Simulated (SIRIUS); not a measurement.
# TiAs (P1) in SIRIUS: single point with PBE

Aim: the single point of TiAs with PBE.

All numbers are computed with SIRIUS 7.12.0; they aren't measurements. Logs are shortened: lines on timing, memory, paths and dates and some standing lists are left out, and cuts for length are marked. The log counts tension as positive stress, the text compression.

## (1) The cell of the first run

The typed cell holds 2 atoms: a = 3.039 Å, b = 3.039 Å, c = 3.542 Å, α = 90.00°, β = 90.00°, γ = 106.09°.

The cell was built by a generator and needn't be a form met in nature.

## (2) Single point, PBE (atoms moved at random, drawn with an rms of 0.05 Å)

The input, sirius.json:

```json
{
  "control": {
    "processing_unit": "cpu",
    "verbosity": 2,
    "num_bands_to_print": 22,
    "print_forces": true,
    "print_stress": true
  },
  "parameters": {
    "electronic_structure_method": "pseudopotential",
    "xc_functionals": ["XC_GGA_X_PBE", "XC_GGA_C_PBE"],
    "gk_cutoff": 9.2,
    "pw_cutoff": 18.4,
    "ngridk": [9, 9, 8],
    "shiftk": [0, 0, 0],
    "smearing": "fermi_dirac",
    "smearing_width": 0.0018374661,
    "num_bands": 22,
    "num_mag_dims": 0,
    "num_dft_iter": 100,
    "energy_tol": 1e-08,
    "density_tol": 1e-06
  },
  "iterative_solver": {
    "type": "davidson",
    "min_tolerance": 1e-10
  },
  "mixer": {
    "type": "anderson",
    "beta": 0.7,
    "max_history": 8
  },
  "settings": {
    "tol_ne": 1e-10,
    "pseudo_grid_cutoff": 6.5
  },
  "unit_cell": {
    "lattice_vectors": [
      [3.452283965295, -4.588576284033, 0.0],
      [3.452283965295, 4.588576284033, 0.0],
      [0.0, 0.0, 6.693844570433]
    ],
    "atom_coordinate_units": "lattice",
    "atom_types": ["Ti", "As"],
    "atom_files": {
      "Ti": "Ti.json",
      "As": "As.json"
    },
    "atoms": {
      "Ti": [
        [0.00534, 0.000927, 0.017678]
      ],
      "As": [
        [0.48662, 0.495865, 0.493775]
      ]
    }
  }
}
```

Potentials or basis: PseudoDojo 0.4.1 PBE standard (scalar relativistic).

On the command line:

```console
> upf_to_json Ti.upf
> upf_to_json As.upf
> OMP_NUM_THREADS=1 sirius.scf --input=sirius.json --output=out.json --task=0
```

Standard output:

```text
[info] SIRIUS version : 7.12.0
[info] number of MPI ranks           : 1
[info] MPI grid                      : 1 1
[info] maximum number of OMP threads : 1
[fft] FFT context for density and potential
[fft] =====================================
[fft]   comm size                             : 1
[fft]   plane wave cutoff                     : 18.4
[fft]   grid size                             : 36 36 45   total : 58320
[fft]   grid limits                           : -17 18   -17 18   -22 22
[fft]   number of G-vectors within the cutoff : 11153
[fft]   local number of G-vectors             : 11153
[fft]   number of G-shells                    : 3087
[fft] FFT context for coarse grid
[fft] =====================================
[fft]   comm size                             : 1
[fft]   plane wave cutoff                     : 18.4
[fft]   grid size                             : 36 36 45   total : 58320
[fft]   grid limits                           : -17 18   -17 18   -22 22
[fft]   number of G-vectors within the cutoff : 11153
[fft]   local number of G-vectors             : 11153
[fft]   number of G-shells                    : 3087
[unit cell] lattice vectors
[unit cell]   a1 :       3.4522839653     -4.5885762840      0.0000000000
[unit cell]   a2 :       3.4522839653      4.5885762840      0.0000000000
[unit cell]   a3 :       0.0000000000      0.0000000000      6.6938445704
[unit cell] reciprocal lattice vectors
[unit cell]   b1 :       0.9100041263     -0.6846552087      0.0000000000
[unit cell]   b2 :       0.9100041263      0.6846552087     -0.0000000000
[unit cell]   b3 :      -0.0000000000      0.0000000000      0.9386512102
[unit cell] unit cell volume :       212.07529845 [a.u.^3]
[unit cell] 1/sqrt(omega)    :         0.06866809
[unit cell] MT volume        :         0.00000000 ( 0.00%)
[unit cell] IT volume        :       212.07529845 (100.00%)
[unit cell] number of atom types : 2
[unit cell] type id : 0 symbol : Ti mt_radius :  15.850000 num_atoms : 1
[unit cell] type id : 1 symbol : As mt_radius :  13.570000 num_atoms : 1
[unit cell] total number of atoms : 2
[unit cell] number of symmetry classes : 2
[unit cell] number of PAW atoms : 0
[unit cell] atom id  type id  class id             position                      vector_field
[unit cell] ------------------------------------------------------------------------------------------
[unit cell]      0        0        0      0.00534   0.00093   0.01768      0.00000   0.00000   0.00000
[unit cell]      1        1        1      0.48662   0.49587   0.49378      0.00000   0.00000   0.00000
[unit cell] atom id         position (Cartesian, a.u.)
[unit cell] ---------------------------------------------
[unit cell]      0       0.021635   -0.020249    0.118334
[unit cell]      1       3.391817    0.042421    3.305253
[unit cell] class id : 0 atom id : 0
[unit cell] class id : 1 atom id : 1
[unit cell] minimum bond length:     4.638805
[unit cell] total number of pseudo wave-functions: 19
[sym] space group number   : 1
[sym] international symbol : P1
[sym] Hall symbol          : P 1
[sym] space group transformation matrix :
[sym]   1.0000 -0.0000  0.0000
[sym]  -0.0000  1.0000  0.0000
[sym]   0.0000  0.0000  1.0000
[sym] space group origin shift :
[sym]   0.0000  0.0000  0.0000
[sym] number of space group operations  : 1
[sym] number of magnetic group operations : 1
[sym] metric tensor error: 0.0000e+00
[sym] rotation matrix error: 1.1102e-16
[sym] symmetry operations
[... list of symmetry operations ...]
[atom type] label          : Ti
[... 274 lines left out ...]
[diagonalize] Lowest band energies
[diagonalize] ik:    0   -1.513064   -0.741735   -0.741035   -0.739858   -0.738699   -0.737680   -0.645331   -0.639099   -0.632146    0.067291    0.497789    0.525553    0.548440    0.610659    0.629976    0.642873    0.653135    0.679632    0.787513    0.941708    0.958040    1.103485
[diagonalize] ik:    1   -1.512944   -0.741765   -0.740952   -0.739885   -0.738799   -0.737661   -0.645065   -0.639667   -0.632717    0.074776    0.495360    0.518820    0.533696    0.609050    0.617365    0.638942    0.655162    0.693825    0.803222    0.938278    0.989687    1.072293
[diagonalize] ik:    2   -1.512640   -0.741867   -0.740720   -0.739968   -0.739032   -0.737615   -0.644395   -0.641521   -0.633715    0.096370    0.457720    0.490798    0.522079    0.602488    0.621933    0.642623    0.682203    0.714558    0.816123    0.906456    1.022573    1.026659
[diagonalize] ik:    3   -1.512294   -0.742002   -0.740443   -0.740093   -0.739260   -0.737561   -0.644196   -0.643572   -0.634297    0.128640    0.384256    0.475829    0.517919    0.608696    0.639911    0.654700    0.727319    0.731672    0.810208    0.862823    0.941682    1.016794
[diagonalize] ik:    4   -1.512068   -0.742095   -0.740264   -0.740198   -0.739382   -0.737524   -0.646013   -0.643114   -0.634501    0.159966    0.329324    0.467944    0.512841    0.619810    0.638079    0.691639    0.743480    0.770904    0.798693    0.824801    0.871109    1.014703
[diagonalize] ...
[diagonalize] ik:  320   -1.511122   -0.742128   -0.740519   -0.739711   -0.739538   -0.737375   -0.644992   -0.643038   -0.642072    0.242565    0.363802    0.403871    0.428448    0.619354    0.653004    0.696256    0.706856    0.717712    0.747881    0.788264    0.809095    1.063866
[diagonalize] ik:  321   -1.511132   -0.742163   -0.740518   -0.739812   -0.739533   -0.737392   -0.644997   -0.642699   -0.642093    0.238346    0.374447    0.399704    0.425629    0.622472    0.652405    0.679767    0.692913    0.742317    0.773500    0.775466    0.818371    1.031041
[diagonalize] ik:  322   -1.511323   -0.742076   -0.740429   -0.739712   -0.739659   -0.737400   -0.645348   -0.643024   -0.640466    0.212460    0.395909    0.401946    0.449989    0.590831    0.650430    0.670161    0.672308    0.743075    0.794000    0.822472    0.836676    1.076947
[diagonalize] ik:  323   -1.511605   -0.741941   -0.740299   -0.739956   -0.739335   -0.737380   -0.645883   -0.644013   -0.637770    0.187571    0.397439    0.405810    0.511719    0.555993    0.647818    0.654378    0.663326    0.735014    0.778709    0.888014    0.908164    1.089805
[diagonalize] ik:  324   -1.511846   -0.741856   -0.740190   -0.740135   -0.738975   -0.737335   -0.646352   -0.645055   -0.635408    0.171476    0.392263    0.414838    0.529973    0.578974    0.642555    0.648929    0.652421    0.720998    0.766318    0.952062    0.994009    1.012811
[find] Charges and magnetic moments
[find] --------------------------------------------------------------------------------
[find] total charge          : 27.000000
[find] Energy
[find] --------------------------------------------------------------------------------
[find] valence_eval_sum               :     -10.66007164
[find] <rho|V^{XC}>                   :     -25.94895618
[find] <rho|E^{XC}>                   :     -32.60445670
[find] <mag|B^{XC}>                   :       0.00000000
[find] <rho|V^{H}>                    :      73.59458067
[find] one-electron contribution      :     -58.30569613 (Ha),    -116.61139226 (Ry)
[find] hartree contribution           :      36.79729034
[find] xc contribution                :     -32.60445670
[find] ewald contribution             :    -111.35053121
[find] PAW contribution               :       0.00000000
[find] smearing (-TS)                 :      -0.00047379
[find] SCF correction                 :      -0.00000089
[find] Total energy                   :    -165.46339459 (Ha),    -330.92678919 (Ry)
[find] Free energy (E-TS)             :    -165.46386838 (Ha),    -330.92773676 (Ry)
[find] band gap (eV)                  :       0.00000000
[find] Efermi                         :       0.58869515
[find] iteration : 11, RMS (target) : 3.6770e-07 (1.0000e-06) , energy difference (target) : 3.6493e-11 (1.0000e-08)
[find] bands are converged : true
[find] iterative solver converged : false
[find] converged after 12 SCF iterations!
[find] Charges and magnetic moments
[find] --------------------------------------------------------------------------------
[find] total charge          : 27.000000
[find] Energy
[find] --------------------------------------------------------------------------------
[find] valence_eval_sum               :     -10.66007164
[find] <rho|V^{XC}>                   :     -25.94895618
[find] <rho|E^{XC}>                   :     -32.60445670
[find] <mag|B^{XC}>                   :       0.00000000
[find] <rho|V^{H}>                    :      73.59458067
[find] one-electron contribution      :     -58.30569613 (Ha),    -116.61139226 (Ry)
[find] hartree contribution           :      36.79729034
[find] xc contribution                :     -32.60445670
[find] ewald contribution             :    -111.35053121
[find] PAW contribution               :       0.00000000
[find] smearing (-TS)                 :      -0.00047379
[find] SCF correction                 :      -0.00000089
[find] Total energy                   :    -165.46339459 (Ha),    -330.92678919 (Ry)
[find] Free energy (E-TS)             :    -165.46386838 (Ha),    -330.92773676 (Ry)
[find] band gap (eV)                  :       0.00000000
[find] Efermi                         :       0.58869515
[ground_state] === stress tensor components [kbar] ===
[ground_state] === stress_kin ===
[ground_state] -92446.326398   -1.621158   -9.242253
[ground_state]    -1.621158-92855.490783    2.820505
[ground_state]    -9.242253    2.820505-92237.678547
[ground_state] === stress_har ===
[ground_state] -19285.380888  -33.449733  -81.168594
[ground_state]   -33.449733-13580.835377    8.413827
[ground_state]   -81.168594    8.413827-18182.327570
[ground_state] === stress_ewald ===
[ground_state] 47372.257358  -56.112887 -172.084852
[ground_state]   -56.11288758162.157726   13.438418
[ground_state]  -172.084852   13.43841848941.156932
[ground_state] === stress_vloc ===
[ground_state]  2858.590067   90.360342  252.002439
[ground_state]    90.360342-13560.765767  -23.469084
[ground_state]   252.002439  -23.469084   54.923242
[ground_state] === stress_xc ===
[ground_state] -8691.136540   -0.072150   -0.320814
[ground_state]    -0.072150-8674.772092    0.025886
[ground_state]    -0.320814    0.025886-8688.320749
[ground_state] === stress_core ===
[ground_state] 20241.794123    0.004963    0.028719
[ground_state]     0.00496320243.592645   -0.018954
[ground_state]     0.028719   -0.01895420240.325042
[ground_state] === stress_nonloc ===
[ground_state] 49870.726661    0.345869    2.549985
[ground_state]     0.34586950192.645870   -0.290099
[ground_state]     2.549985   -0.29009949800.644255
[ground_state] === stress_us_nl ===
[ground_state] 49870.726661    0.345869    2.549985
[ground_state]     0.34586950192.645870   -0.290099
[ground_state]     2.549985   -0.29009949800.644255
[ground_state] === stress_total ===
[ground_state]   -79.475617   -0.544754   -8.235371
[ground_state]    -0.544754  -73.467778    0.920500
[ground_state]    -8.235371    0.920500  -71.277394
[ground_state] ==== total Forces in Ha/bohr =====
[ground_state] atom:    0, force:      -0.0087518     -0.0010167     -0.0167404
[ground_state] atom:    1, force:       0.0087514      0.0010168      0.0167464
[ground_state] ==== ultrasoft contribution from Qij =====
[ground_state] atom:    0, force:       0.0000000      0.0000000      0.0000000
[ground_state] atom:    1, force:       0.0000000      0.0000000      0.0000000
[ground_state] ==== non-local contribution from Beta-projector =====
[ground_state] atom:    0, force:       0.0083179     -0.0019352      0.0151241
[ground_state] atom:    1, force:       0.0095334      0.0033867      0.0073035
[ground_state] ==== contribution from local potential =====
[ground_state] atom:    0, force:       0.3085685     -0.0453088      0.9291694
[ground_state] atom:    1, force:      -0.3262300      0.0439108     -0.9513145
[ground_state] ==== contribution from core density =====
[ground_state] atom:    0, force:      -0.0003703      0.0000693     -0.0006594
[ground_state] atom:    1, force:       0.0001799     -0.0001228      0.0003822
[ground_state] ==== Ewald forces from ions =====
[ground_state] atom:    0, force:      -0.3252677      0.0461581     -0.9603741
[ground_state] atom:    1, force:       0.3252677     -0.0461581      0.9603741
[~DFT_ground_state] local op. applied: 185498
[~DFT_ground_state] evp. work count: 34726.6
[~DFT_ground_state] number of iterative solver steps: 8532
```

Run time: 8.5 min. Hardware: 1 thread of Intel Xeon Platinum 8175M at 2.50GHz (Skylake/Cascade Lake), shared host; peak memory 1.8 GiB.

What came out:

| Item | Value |
| --- | --- |
| Free energy | -4502.5012 eV |
| Pressure | 7.5 GPa |
| Largest force | 0.973 eV/Å |
| Band gap on the k mesh | none (metal or under the smearing width) |

Forces on the atoms (eV/Å):
```
Ti  -0.450 -0.052 -0.861
As   0.450  0.052  0.861
```
